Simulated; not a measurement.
A relaxed cell of Mg₇Te is given with its symmetry left out. The cell was found from a proposed guess, not taken from experiment.

All numbers below come from DFT PBE, scalar-relativistic, plane waves, PAW. Cutoff 420 eV, Γ-centred mesh, Gaussian smearing, no spin polarisation.

```
CELL_PARAMETERS angstrom
-3.62442 3.62442 3.62442
3.62442 -3.62442 3.62442
3.62442 3.62442 -3.62442
ATOMIC_POSITIONS crystal
Mg 0.00000 0.50000 0.00000
Mg 0.50000 0.50000 0.00000
Mg 0.50000 0.00000 0.00000
Mg 0.50000 0.00000 0.50000
Mg 0.50000 0.50000 0.50000
Mg 0.00000 0.50000 0.50000
Mg 0.00000 0.00000 0.50000
Te 0.00000 0.00000 0.00000
```

Energies over the elements count from the elements' standard structures at the same level, with no fitted energy shifts.

(1) Find its symmetry and describe it.

(2) What is its formation energy per atom?

(3) Is it a metal?

Answers

(1) Im-3m (No. 229), with Mg and Te ordered on bcc sites. Conventional cell: a = 7.249 Å. Around Mg on a site of symmetry -3m lie 2 Te at 3.14 Å, 6 Mg at 3.14 Å and 6 Mg at 3.62 Å; around Mg on a site of symmetry 4/mmm lie 8 Mg at 3.14 Å, 2 Te at 3.62 Å and 4 Mg at 3.62 Å; Te has 8 Mg at 3.14 Å and 6 Mg at 3.62 Å.

(2) −0.04 eV/atom.

(3) Yes, bands cross the Fermi level on the 6×6×6 mesh.

The last run used a 6×6×6 mesh for its 8-atom cell and Gaussian smearing of 0.10 eV. The k mesh leaves some 4 meV/atom of noise in the energy of each metallic cell. These runs have no spin–orbit coupling, which can matter for Te. The reference form of Te is held partly by dispersion forces, which this level lacks. A structure relaxed within its symmetry needn't be a true minimum. Another cell of the same search, in Fm-3m, lies 85 meV/atom lower, so this cell isn't the stable form at this level.

Cost: 3 of the runs behind this (PBE cell relaxation; inputs of 8 atoms) needed 9.4 to 13 s of wall time each, on one thread of Intel Xeon 6975P-C (Granite Rapids). Launch command: `dft run input.yaml --threads 1 --pin off --max-ram 2560MiB --backend cpu --events-out ev --progress --plain --runs-dir out`. The hosts were shared, and the program was a development build.
